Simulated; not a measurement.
Level of theory: DFT PBE, scalar-relativistic, plane waves, PAW. Cutoff 420 eV, Γ-centred meshes of about 0.25 Å⁻¹ or finer for metals and 0.3 Å⁻¹ for insulators (2π included), Gaussian smearing. Collinear spin where magnetic atoms keep a moment.

These are static total energies at zero pressure.

Two forms of MnBr4 were relaxed alike.

A. (ferromagnetic moments up to 3.0 μB)

```yaml
crystal:
  lattice:
    - [4.33036, -5.28951, 0.00000]
    - [4.33036, 5.28951, 0.00000]
    - [0.00000, 0.00000, 3.59343]
  atoms:
    - { symbol: Mn, position: [0.50000, 0.50000, 0.50000] }
    - { symbol: Br, position: [0.77588, 0.77588, 0.50000] }
    - { symbol: Br, position: [0.66573, 0.33427, 0.00000] }
    - { symbol: Br, position: [0.33427, 0.66573, 0.00000] }
    - { symbol: Br, position: [0.22412, 0.22412, 0.50000] }
```

B. (ferromagnetic moments up to 2.7 μB)

```yaml
crystal:
  lattice:
    - [5.97610, 0.00000, 0.00000]
    - [0.00000, 5.97610, 0.00000]
    - [0.00000, 0.00000, 5.97610]
  atoms:
    - { symbol: Mn, position: [0.00000, 0.00000, 0.00000] }
    - { symbol: Br, position: [0.21949, 0.21949, 0.21949] }
    - { symbol: Br, position: [0.78051, 0.78051, 0.21949] }
    - { symbol: Br, position: [0.78051, 0.21949, 0.78051] }
    - { symbol: Br, position: [0.21949, 0.78051, 0.78051] }
```

Question: Which is lower in energy, and by how much?

Answer: A is lower, by 33 meV/atom. A has space group Cmmm (No. 65), 32.9 Å³/atom and no gap on its mesh; B has space group P-43m (No. 215), 42.7 Å³/atom and no gap. Counting Br atoms around Mn (those within 1.25 times the shortest such distance or 1.15 times the sum of covalent radii), A has Mn 6 and B has Mn 4. Both come from trial cells of a structure search.

No dispersion correction is applied, so the spacing and binding between layers, chains or molecules are poorly described (Cmmm, P-43m), and this can change margins and order among such cells. No Hubbard U is applied to the open shell of Mn. The magnetic state reached may not be the lowest. In such compounds a missing gap is often an artefact of a semilocal functional without U, since the open shell pins the Fermi level. Cells relaxed within their symmetry can be saddle points. Some structure types and database cells were kept out of the candidates from the start, so a known form may be missing.

Wall times, where recorded: PBE cell relaxation (2 runs, 5 atoms), 1.7 to 2.8 min each on 1 to 4 threads; PBE phonon run, 14 min on 3 threads. They ran on Arm Neoverse N1. Launch command of the longest: `dft run input.yaml --threads 3 --pin off --max-ram 7680MiB --backend cpu --events-out ev --progress --plain --runs-dir out`. This isn't a like-for-like benchmark. The hosts were shared with other jobs. The program was a development build.
